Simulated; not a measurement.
## Mg and Cd on the sites of zinc blende: ordering energies of MgCd2S3

All numbers below come from an electronic-structure code, DFT PBE, scalar-relativistic, plane waves, PAW. All cells share a 420 eV cutoff and Γ-centred k meshes spaced about 0.3 Å⁻¹ or finer (0.25 for metals, 2π included). No spin polarisation.

These are static total energies at zero pressure. Each row is a relaxed arrangement of Mg and Cd on shared sites of the zinc blende type. The column n gives the unlike atoms among the 12 nearest shared sites, averaged over those sites; energies count from the lowest row.

```tsv
row	space group	source	atoms	n (of 12)	V (Å³/atom)	gap on mesh (eV)	ΔE (meV/atom)
1	P3m1 (No. 156)	invented	6	4.00	25.03	1.53	3.3
2	I-4m2 (No. 119)	invented	6	5.33	24.99	1.66	?
3	Imm2 (No. 44)	invented	6	6.67	24.99	1.69	0.0
```

The cell of row 2:

Space group I-4m2 (No. 119). a = 4.142 Å, b = 4.142 Å, c = 17.479 Å, α = 90.00°, β = 90.00°, γ = 90.00°
| atom | site | symmetry | x | y | z |
| --- | --- | --- | --- | --- | --- |
| Mg | 2a | -4m2 | 0.0000 | 0.0000 | 0.0000 |
| Cd | 4e | 2mm. | 0.5000 | 0.5000 | 0.1639 |
| S | 4f | 2mm. | 0.0000 | 0.5000 | 0.4225 |
| S | 2d | -4m2 | 0.5000 | 0.0000 | 0.2500 |

Task: Take rows 1 and 3 to fix a model with nearest pairs alone, and estimate the missing value.

Result: The slope is (0.0 − 3.3)/(6.67 − 4.00) = -1.24 meV/atom for each unlike neighbour. At n = 5.33 that gives 3.3 + (-1.24) × (5.33 − 4.00) = 1.7 meV/atom. The computed value is 0.7 meV/atom, so the model is off by +1.0. For this one row the model comes near; strain from unlike sizes and farther pairs are left out.

Kohn–Sham gaps at this level usually fall short of measured ones. The best arrangement computed on the rock salt type lies 98 meV/atom higher than the lowest row. The lowest form computed is outside the table: Cmc2_1, 3 meV/atom below the lowest row. Only small cells were tried; in real samples the shared sites are often disordered. Some candidate types were left out of the draw beforehand, so a known form may be missing.

Timing: 12 of the runs behind this (PBE cell relaxation; inputs of 6 to 12 atoms) took 13 s to 8.2 min of wall time each (median 71 s), on one thread of AMD EPYC (Zen 3). Launch command: `dft run input.yaml --threads 1 --pin off --max-ram 2560MiB --backend cpu --events-out ev --progress --plain --runs-dir out`. The hosts were shared, and the program was a development build.
